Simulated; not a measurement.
## CsCl-type EuZn

Computed with an electronic-structure code (plane waves, PAW, 420 eV cutoff): PBE, scalar-relativistic, collinear spin, 10×10×10 k-mesh, Gaussian smearing of 0.05 eV. The datasets are the program's generated set soft_2.

```xyz
2
Lattice="3.7470 0.0000 0.0000 0.0000 3.7470 0.0000 0.0000 0.0000 3.7470" Properties=species:S:1:pos:R:3 pbc="T T T"
Eu    0.0000    0.0000    0.0000
Zn    1.8735    1.8735    1.8735
```

The compound is reported in the structure type of the start.

The geometry is fixed. Moments are started on Eu in several ways. q is the propagation vector of an order in a doubled cell, in units of this cell's reciprocal vectors; doubled cells take an equivalent mesh or are counted from a ferromagnetic run in the same cell, unless said otherwise. Energies count from the first row, the state in which the cell was relaxed.

The starts:
- ferromagnetic
- no spin polarisation
- antiparallel, q = (0, 0, 1/2)
- antiparallel, q = (0, 1/2, 1/2)
- antiparallel, q = (1/2, 1/2, 1/2)

(1) Which start ends lowest?

Answer:

(1) Lowest: antiparallel, q = (0, 1/2, 1/2).

| start | largest typed moment (μB) | ΔE (meV/atom) | gap on the mesh (eV) | P (GPa) | final spin moments (μB) |
| --- | --- | --- | --- | --- | --- |
| ferromagnetic | 7.47* | 0.0 | metal | 0.0 | Eu 6.77 |
| no spin polarisation | 0.00 | 3532.2 | metal | -4.0 | none |
| antiparallel, q = (0, 0, 1/2) | 7.00 | -4.4 | metal | -0.1 | Eu 6.78, -6.78 |
| antiparallel, q = (0, 1/2, 1/2) | 7.00 | -18.7 | metal | -0.3 | Eu 6.82, -6.82 |
| antiparallel, q = (1/2, 1/2, 1/2) | 7.00 | 0.2 | metal | -0.1 | Eu 6.76, -6.76 |

A star marks runs that didn't start from the typed moments alone: the program put its own moment for the open shell in their place.

The program noted a lower state or an instability beside: antiparallel, q = (1/2, 1/2, 1/2). The lower rows of the table may be what it saw.

The program marks the state without spin polarisation as possibly unstable.

The row without spin polarisation prices the pairing of the open shell's electrons, not a magnetic ordering energy.

Only orders that fit these small cells were tried, so the real crystal's order may be another.

Without a U the 4f levels of Eu lie too near the Fermi level, so their share of the states there, and what hangs on it, is overstated. Spin–orbit coupling, which matters for such heavy elements, is left out. Site moments are of spin, integrated over atomic spheres.

The state of the open shells isn't shown to be the lowest.

Timing: 7 of the runs behind this (inputs of 2 to 4 atoms) needed 15 s to 3.7 min of wall time each (median 21 s), on 2 threads (processor not recorded). The program was a development build.
